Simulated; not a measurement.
# Notes on WO2

```
W O
1.0
     4.63167    0.00000    0.00000
     0.00000    4.63167    0.00000
     0.00000    0.00000    3.04464
W O
2 4
Direct
  0.00000 0.00000 0.00000
  0.50000 0.50000 0.50000
  0.30400 0.30400 0.00000
  0.69600 0.69600 0.00000
  0.80400 0.19600 0.50000
  0.19600 0.80400 0.50000
```

Method: PBE, collinear spin; PAW, plane waves to 420 eV, 5×5×8 Γ-centred mesh, fermi-dirac occupations (width 0.1 eV), atoms fixed.

The state carries no moments; the state need not be the lowest.

(1) Where is the largest force?

(2) Is there a gap?

(3) What does the stress say?

(4) What is the formation energy?

(5) Give the Bader charges.

Origin: a known structure type with other elements, at an estimated volume, so it need not be a known compound. Caveats: atoms or cell far from equilibrium.

Results:

(1) The largest is on O5 (and as large on other atoms): 1.62 eV/Å, components (-1.15, 1.15, 0.00). It makes 0° with the line to a nearest neighbour, W2 at 1.99 Å, pointing towards it.

(2) It is a metal, with about 4.3 states/eV a cell as the mean within 0.25 eV of the Fermi level, mostly W d (85 %) and O p (13 %).

(3) The pressure is 17.2 GPa (compression positive), so with the atoms held at these fractions the cell would first expand; the forces are large, so a full relaxation may end otherwise. The principal stresses 8.8, 21.5, 21.5 GPa differ, so its shape would change too.

(4) -1.60 eV an atom against the elements' usual phases (free molecules for gases, crystals otherwise, with no correction for O₂ or N₂), so it is bound against them; other compounds may still compete. Relaxing would lower it.

(5) Bader charges in e: W +2.38, O -1.19. In the mean W gives up most and O takes most.

The run behind this (6 atoms in its input) took 3.5 min (wall time) on one thread (processor not recorded). The program was a development build.
